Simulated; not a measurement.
CsH (wurtzite) (it has left that coordination), relaxed with r2SCAN. The symmetry is P6_3/mmc (No. 194, hexagonal); conventional cell a = 5.339 Å, c = 6.352 Å, 39.21 Å³ an atom. Cs is surrounded by 5 H at 3.08–3.18 Å; H is surrounded by 5 Cs at 3.08–3.18 Å. The cell started from the wurtzite prototype, but the relaxation took it to the higher symmetry P6_3/mmc (No. 194), so the name no longer describes it.

The axes x, y and z are those of this cell:
```
CELL_PARAMETERS angstrom
5.33942 0.00000 0.00000
-2.66971 4.62407 0.00000
0.00000 0.00000 6.35160
ATOMIC_POSITIONS crystal
Cs 0.33333 0.66667 0.93750
Cs 0.66667 0.33333 0.43750
H 0.33333 0.66667 0.43750
H 0.66667 0.33333 0.93750
```

Unstrained: The PBE gap is indirect, 2.942 eV (H to k = (0, 0.359, 0.370)), below the direct gap of 3.066 eV at k = (1/2, 0, 0.450). The r2SCAN gap is indirect, 3.203 eV (H to k = (0, 1/3, 1/4)), below the direct gap of 3.347 eV at k = (1/2, 0, 0.450). With HSE06 the valence top lies at H and the conduction bottom at k = (0, 0.359, 0.370), 3.844 eV higher; the smallest vertical gap, at k = (1/2, 0, 0.450), is 3.971 eV. Meshes: PBE 6×6×4, r2SCAN 6×6×4, HSE06 6×6×4. Strains are changes of length per length, and xy shears are angles. After each strain the atoms were relaxed again with r2SCAN within the symmetry that the strain leaves, so tilts or polar shifts that break it weren't tested; points keep the names that they have in the unstrained zone. All values are calculated for a non-magnetic cell, which may be hypothetical.

**Question.** Apply xy shear, engineering strain (angle) -2.47 %. How far does the gap move, against the unstrained cell?

**Answer.** PBE: the gap goes from 2.942 to 2.920 eV (-0.022 eV); the edges go from H → (0, 0.359, 0.370) to (1/3, 0.344, -1/2) → (0.380, -0.370, 0.370).

The runs are scalar-relativistic, without spin-orbit coupling.

Where an edge lies off the special points, it is a point of the mesh or the k point where a search put PBE's edge or least direct gap, reused for the other functionals, whose own edges may lie a little apart.

Coordinates of k points refer to the reciprocal vectors of the primitive cell of the runs.

The meshes of the hybrids are coarse, so their gaps aren't converged to the digits shown.

Wall-clock times with 4 atoms in the input: PBE single point (2 runs), 1 to 2.9 s each; r2SCAN single point, 2.1 s; HSE06 single point, 95 s. They ran on 4 threads of Intel Xeon Platinum 8488C (Sapphire Rapids), where recorded. Launch command of the longest: `dft run input.yaml --threads 4 --pin off --max-ram 4608MiB --backend cpu --events-out ev --progress --plain --runs-dir out`. This isn't a like-for-like benchmark. Some hosts were shared, so the times are rough. The program was a development build.
